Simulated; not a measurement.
Computed with DFT PBE, scalar-relativistic, plane waves, PAW, and for the lanthanide a 4f-in-core norm-conserving potential. All cells share a 660 eV cutoff and Γ-centred k meshes spaced at most about 0.3 Å⁻¹ (about 0.25 or finer for metals, 2π included). No spin polarisation.

Each guess is relaxed in cell and atoms at zero pressure, on a coarse mesh first where it starts far from rest and then on a converged one. The steps can't lower the symmetry of the start, but it can rise. Energies are static (0 K, no zero-point motion).

Two unrelaxed guesses for Ba₃PrBr:

A.

```
CELL_PARAMETERS angstrom
5.70776 0.00000 0.00000
0.00000 5.70776 0.00000
0.00000 0.00000 5.70776
ATOMIC_POSITIONS crystal
Ba 0.50000 0.00000 0.00000
Ba 0.00000 0.50000 0.00000
Ba 0.00000 0.00000 0.50000
Pr 0.50000 0.50000 0.50000
Br 0.00000 0.00000 0.00000
```

B.

```
CELL_PARAMETERS angstrom
5.21508 0.00000 0.00000
0.00000 5.21508 0.00000
0.00000 0.00000 5.21508
ATOMIC_POSITIONS crystal
Ba 0.50000 0.00000 0.00000
Ba 0.00000 0.00000 0.50000
Ba 0.00000 0.50000 0.00000
Pr 0.00000 0.00000 0.00000
Br 0.50000 0.50000 0.50000
```

**Question.** Do they relax into the same structure? If not, which is lower?

**Answer.** No. A ends lower, by 0.52 eV/atom. A: Pm-3m at 37.2 Å³/atom → Pm-3m (antiperovskite type) at 51.2 Å³/atom; B: Pm-3m at 28.4 Å³/atom → Pm-3m (antiperovskite type) at 54.0 Å³/atom. Counting Ba or Pr atoms around Br (for each partner element, those within 1.25 times its shortest distance or 1.15 times the sum of covalent radii, where it is the nearest in units of that sum or under 1.3; the shortest distance is added where it exceeds 1.18 times the sum of covalent radii), the end of A has Br 6 and the end of B has Br 12 from 4.6 Å. End of A. Conventional cell: a = 6.348 Å. Ba has 2 Br at 3.17 Å, 4 Pr at 4.49 Å and 8 Ba at 4.49 Å; Pr has 12 Ba at 4.49 Å; Br has 6 Ba at 3.17 Å. End of B. Conventional cell: a = 6.462 Å. Around Ba lie 2 Pr at 3.23 Å, 4 Br at 4.57 Å and 8 Ba at 4.57 Å; Pr is surrounded by 6 Ba at 3.23 Å; Br has 12 Ba at 4.57 Å.

Ends held by symmetry can be saddle points.

The lanthanide is trivalent by construction, without f bands, f moments or other valences.
